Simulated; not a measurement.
**GaP: a single-point run**

Wanted: a converged single-point run for GaP, and a check of what comes out. The structure is shown as the input types it. The cell is built on a prototype (CsCl type) and needn't be the phase found in nature.

Program: an electronic-structure code. Level of theory: density functional or hybrid calculation with the settings of its input, plane waves (as first typed). These are calculated values, not measurements.

18 further runs of the same task are left out: 7 for a known fault of the program, 10 that didn't finish, 1 set aside as unsound or not needed.

## Step 1: Starting point

It takes space group Pm-3m (No. 221, cubic). The conventional cell has a = 3.186 Å, b = 3.186 Å, c = 3.186 Å, α = 90.00°, β = 90.00°, γ = 90.00°. Around Ga (site symmetry m-3m) lie 8 P at 2.76 Å. Around P (site symmetry m-3m) lie 8 Ga at 2.76 Å.

Structure file:

```cif
data_structure
_symmetry_space_group_name_H-M 'Pm-3m'
_symmetry_Int_Tables_number 221
_cell_length_a 3.1864
_cell_length_b 3.1864
_cell_length_c 3.1864
_cell_angle_alpha 90.000
_cell_angle_beta 90.000
_cell_angle_gamma 90.000
_cell_volume 32.35
loop_
_atom_site_label
_atom_site_type_symbol
_atom_site_symmetry_multiplicity
_atom_site_Wyckoff_symbol
_atom_site_fract_x
_atom_site_fract_y
_atom_site_fract_z
_atom_site_occupancy
Ga1 Ga 1 a 0.00000 0.00000 0.00000 1
P1 P 1 b 0.50000 0.50000 0.50000 1
```

## Step 2: Input and run

The input, input.yaml:

```yaml
crystal:
  lattice:
    - [3.186435077, 0.0, 0.0]
    - [0.0, 3.186435077, 0.0]
    - [0.0, 0.0, 3.186435077]
  atoms:
    - { symbol: Ga, position: [0.0, 0.0, 0.0] }
    - { symbol: P, position: [0.5, 0.5, 0.5] }
kpoints:
  mp_grid: { grid: [6, 6, 6] }
hamiltonian:
  xc: pbesol
scf:
  occupations: { method: fermi_dirac, width: 0.02 }
  n_extra_bands: 4
  convergence: { dr2_threshold: 1.0 }
  max_iter: 65
output:
  forces: true
  stress: true
  eigenvalues: true
```

Started as:

```sh
dft run input.yaml --threads 4 --pin off --max-ram 3686MiB --backend cpu --events-out ev --progress --plain --runs-dir out
```

What happens when this is run?

The run converged and reported no error, with warnings (force scf threshold loose, stress scf threshold loose). Its log warns: «scf.convergence.dr2_threshold = 1e0 eV is looser than this run's default, which is 1e-7 eV or tighter. The error in the forces grows as the threshold's square root ...»

The threshold asked is loose, but the program put off the close and ended at dr2 = 4.5e-8, so little accuracy was lost here.

To check: delete scf.convergence.dr2_threshold (the default then holds).

Time and hardware: of two timed runs behind this (inputs of 2 atoms), the shorter took 0.39 s of wall time and the longer 0.41 s, on 4 threads (processor not recorded). For example: PBEsol single point, 0.41 s. The program was a development build.
